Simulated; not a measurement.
# Impurities on the O site of monoclinic HfO2 (first site at 0.276, 0.629, 0.510 in fractions of the cell)

Calculated with an electronic-structure code (density functional theory, PAW, plane waves); no spin–orbit coupling unless a column names it. One impurity in a supercell of 96 atoms, the single k point (¼, ¼, ¼) without its symmetry partners; each charge state relaxed with PBEsol, HSE06 on those atoms; monopole and alignment terms included (assumed dielectric constant 18). Levels count from the host's valence top; its HSE06 gap is 5.67 eV. The valence top and gap of the host come from its small cell on a dense mesh, with the band extrema sought between the mesh points, lined up by the mean potential. Formation energies are for the neutral cell against the elements.

```tsv
impurity	charges by HSE06	PBEsol levels (eV)	HSE06 levels (eV)	HSE06 formation energy, q = 0 (eV)
Bi	0, −1	(0/−1) 3.09	(0/−1) 4.17	15.58
C	+1, 0, −1, −2	(+1/−1) 1.63; (−1/−2) 1.94	?	?
N	0, −1	(0/−1) 0.45	(0/−1) 1.44	5.80
P	0, −1	(0/−1) 1.95	(0/−1) 2.95	9.64
Si	+1, 0, −1, −2	(+1/−2) 3.65	(+1/−2) 4.81	12.06
```

The PBEsol gap is 3.97 eV. 

Problem. Estimate what HSE06 gives for C.

Solution. In the rows shown HSE06 puts a level 1.06 eV above PBEsol on average (from 0.99 to 1.16). The runs gave: levels (+1/−1) 2.63; (−1/−2) 3.08 eV; formation energy 10.00 eV.

Problem. Marked levels aside, and among the charges listed, which impurities put an HSE06 level deep in the gap, over 0.25 eV from both edges?

Solution. Bi (0/−1) at 4.17 eV, C (+1/−1) at 2.63 eV, C (−1/−2) at 3.08 eV, N (0/−1) at 1.44 eV, P (0/−1) at 2.95 eV, Si (+1/−2) at 4.81 eV. A missing neighbouring charge can remove a level.

Problem. Which neutral impurity costs least, and which most, against the elements?

Solution. N least (5.80 eV), Bi most (15.58 eV). Growth conditions shift each value by chemical potentials that competing compounds bound.

Levels near an edge or beyond it may be shallow or unbound states, which a cell of this size at one k point can't place; PBEsol levels can also lie there because its gap is too small. HSE06 on PBEsol atoms lacks the distortion that can trap a hole or an electron here. States run without spin whose shell looked open are left out.

Timing: 45 of the runs behind this (inputs of 2 to 96 atoms) took 1.5 s to 25 min of wall time each (median 18 s), on 2 to 11 threads of AMD EPYC 7R13 or Arm Neoverse V2 (where recorded), plus one NVIDIA GB200 or GB300 or H100 GPU for 42 of the runs. Of these: PBEsol single point (7 runs, 2 to 12 atoms), 1.5 to 7.6 s each on one NVIDIA GB300 GPU, with 8 threads; HSE06 single point (19 runs, 2 to 96 atoms), 3.9 s to 25 min each on 2 to 11 threads, plus one NVIDIA GB200 or GB300 or H100 GPU for 17 of the runs. This isn't a like-for-like benchmark. Some machines were shared with other jobs. The program was a development build.
